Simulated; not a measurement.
# MoPt2: how the settings move a single-point run

Aim: see which settings change the result for MoPt2, by how much, and at what cost.

Computed with an electronic-structure code (reference: DFT, PBE, PAW with the program's default frozen-core files, scalar-relativistic, unless a step's input says otherwise).

6 further runs of the same task are left out: 6 that didn't finish.

**1. The system as given**

Symmetry: Immm, No. 71, orthorhombic system. Conventional cell: a = 2.098 Å, b = 3.001 Å, c = 6.335 Å, α = 90.00°, β = 90.00°, γ = 90.00°. Around Mo (site symmetry mmm) lie 2 Mo at 2.10 Å and 10 Pt at 2.11 to 2.12 Å. Pt (site symmetry mm2) is surrounded by 7 Pt at 2.09 to 2.13 Å and 5 Mo at 2.11 to 2.12 Å.

Coordinates:

```
CELL_PARAMETERS angstrom
-1.04878 1.50064 3.16763
1.04878 -1.50064 3.16763
1.04878 1.50064 -3.16763
ATOMIC_POSITIONS crystal
Mo 0.00000 0.00000 0.00000
Pt 0.66465 0.66465 0.00000
Pt 0.33535 0.33535 0.00000
```

**2. Reference**

The input, input.yaml:

```yaml
crystal:
  lattice:
    - [-1.0487779982, 1.5006363999, 3.1676250197]
    - [1.0487779982, -1.5006363999, 3.1676250197]
    - [1.0487779982, 1.5006363999, -3.1676250197]
  atoms:
    - { symbol: Mo, position: [0.0, 0.0, 0.0] }
    - { symbol: Pt, position: [0.6646512449, 0.6646512449, 0.0] }
    - { symbol: Pt, position: [0.3353487551, 0.3353487551, 0.0] }
kpoints:
  mp_grid: { grid: [16, 16, 16] }
  band_path:
    path:
      - [0.0, 0.0, 0.0]
      - [0.5, 0.5, -0.5]
      - [0.277405619, 0.722594381, -0.277405619]
      - [-0.277405619, 0.277405619, 0.277405619]
      - [0.0, 0.0, 0.0]
      - [0.3061078249, -0.3061078249, 0.3061078249]
      - [0.6938921751, 0.3061078249, -0.3061078249]
      - [0.5, 0.5, -0.5]
      - [0.0, 0.0, 0.0]
    npoints: 6
scf:
  occupations: { method: fermi_dirac, width: 0.05 }
hamiltonian:
  xc: pbe
  pseudopotentials: { kind: paw }
output:
  forces: true
  stress: true
  eigenvalues: true
  efg: { contact_densities: true }
  populations: true
```

Run with:

```console
dft run input.yaml --threads 1 --pin off --max-ram 3072MiB --backend cpu --events-out ev --progress --plain --runs-dir out
```

**3. Changing settings: occupations.method gaussian, occupations.width 0.001, xc lda**

input.yaml: that of step 2 with these lines changed.

```diff
@@ -24,5 +24,5 @@
 scf:
-  occupations: { method: fermi_dirac, width: 0.05 }
+  occupations: { method: gaussian, width: 0.001 }
 hamiltonian:
-  xc: pbe
+  xc: lda
   pseudopotentials: { kind: paw }
@@ -34 +34,5 @@
   populations: true
+  write_density: true
+  write_potential: true
+  elf: true
+  volumetric_format: npy
```

Before running it: what results should come out? Wanted: for each run, ending; energy change; pressure; gap; force.

As calculated:

| run | ending | energy change | pressure (GPa) | gap (eV) | force (eV/Å) | cycles | time |
| --- | --- | --- | --- | --- | --- | --- | --- |
| reference | converged | - | 1612.2 | 0.00 | 0.00 | 8 | 34 s |
| 1: occupations.method gaussian, occupations.width 0.001, xc lda | converged | not comparable | 1555.8 | 0.00 | 0.03 | 8 | 47 s |

Times don't compare one to one where runs were asked for different outputs or read a saved state (see the inputs); cycles may leave out searches for a lower state.

Residual by cycle in the longest SCF loop of each run; runs are numbered as in the table. The quantity is the density residual dr2, in eV.

| cycle | reference | run 1 |
| --- | --- | --- |
| 1 | 23.7 | 23.9 |
| 2 | 7.95 | 2.07 |
| 3 | 0.113 | 0.303 |
| 4 | 0.011 | 0.0157 |
| 5 | 3.1e-4 | 1.2e-4 |
| 6 | 9.6e-6 | 4.6e-6 |
| 7 | 1.8e-7 | 8.1e-8 |
| 8 | 1.5e-8 | 1.7e-9 |

What this shows: After a change of functional the difference of the totals has no physical meaning; the pressure goes from 1612.2 to 1555.8 GPa and the largest force goes from 0.00 to 0.03 eV/Å. The smearing changed too. The structure is not at rest: the sound run finds 1612 GPa, so these are no properties of the relaxed crystal. 

Run times: of two timed runs behind this (inputs of 3 atoms), the shorter needed 34 s of wall time and the longer 47 s, on one thread of Arm Neoverse V1. The hosts were shared, and the program was a development build.
